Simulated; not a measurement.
# Forms of NiGe3: one energy to predict

Computed with an electronic-structure code, DFT PBE, scalar-relativistic, plane waves, PAW. All cells share a 420 eV cutoff and Γ-centred k meshes spaced about 0.3 Å⁻¹ or finer (0.25 for metals, 2π included). No spin polarisation.

Temperature and zero-point effects are left out. Rows are sorted by volume; energies count from the lowest form computed. Coordination counts Ge atoms around Ni (those within 1.25 times the shortest such distance or 1.15 times the sum of covalent radii; a plus sign parts nearer from farther groups).

```tsv
row	form	source	atoms	coordination	V (Å³/atom)	gap on mesh (eV)	ΔE (meV/atom)
1	P4/mmm	invented	4	Ni 8	16.3	0	80
2	P6_3/mmc	invented	8	Ni 6	16.6	0	89
3	P-6m2	invented	4	Ni 6	16.9	0	131
4	P4/mmm	invented	4	Ni 8	17.2	0	0
5	P4_2/mnm	invented	16	Ni 2+6	17.9	0	?
```

The cell of row 5:

```xyz
16
Lattice="6.1674 0.0000 0.0000 0.0000 6.1674 0.0000 0.0000 0.0000 7.5257" Properties=species:S:1:pos:R:3 pbc="T T T"
Ni    0.9788    5.1886    3.7629
Ni    5.1886    0.9788    3.7629
Ni    2.1049    2.1049    0.0000
Ni    4.0625    4.0625    0.0000
Ge    0.0000    3.0837    3.7629
Ge    3.0837    0.0000    3.7629
Ge    2.0942    4.0732    1.7686
Ge    2.0942    4.0732    5.7571
Ge    4.0732    2.0942    5.7571
Ge    4.0732    2.0942    1.7686
Ge    0.0000    3.0837    0.0000
Ge    3.0837    0.0000    0.0000
Ge    5.1779    5.1779    1.9942
Ge    5.1779    5.1779    5.5315
Ge    0.9895    0.9895    1.9942
Ge    0.9895    0.9895    5.5315
```

Question: How far above the lowest form does the open row lie?

Answer: 145 meV/atom, which puts it above row 3, the highest in the table. Counting Ge atoms around Ni, row 5 has Ni 2+6 and the lowest form (row 4) has Ni 8.

An observed structure of this formula, if there is one, may be missing.

For metals, differences of a few meV/atom aren't resolved. Cells relaxed within their symmetry can be saddle points. Some structure types and database cells were kept out of the candidates from the start, so a known form may be missing.

Wall-clock times, where recorded: PBE cell relaxation (10 runs, 4 to 16 atoms), 41 s to 7.8 min each on one thread; PBE phonon run, 11 min on 3 threads. They ran on Intel Xeon Platinum 8259CL (Skylake/Cascade Lake). Launch command of the longest: `dft run input.yaml --threads 3 --pin off --max-ram 7680MiB --backend cpu --events-out ev --progress --plain --runs-dir out`. This isn't a like-for-like benchmark. The hosts were shared with other jobs. The program was a development build.
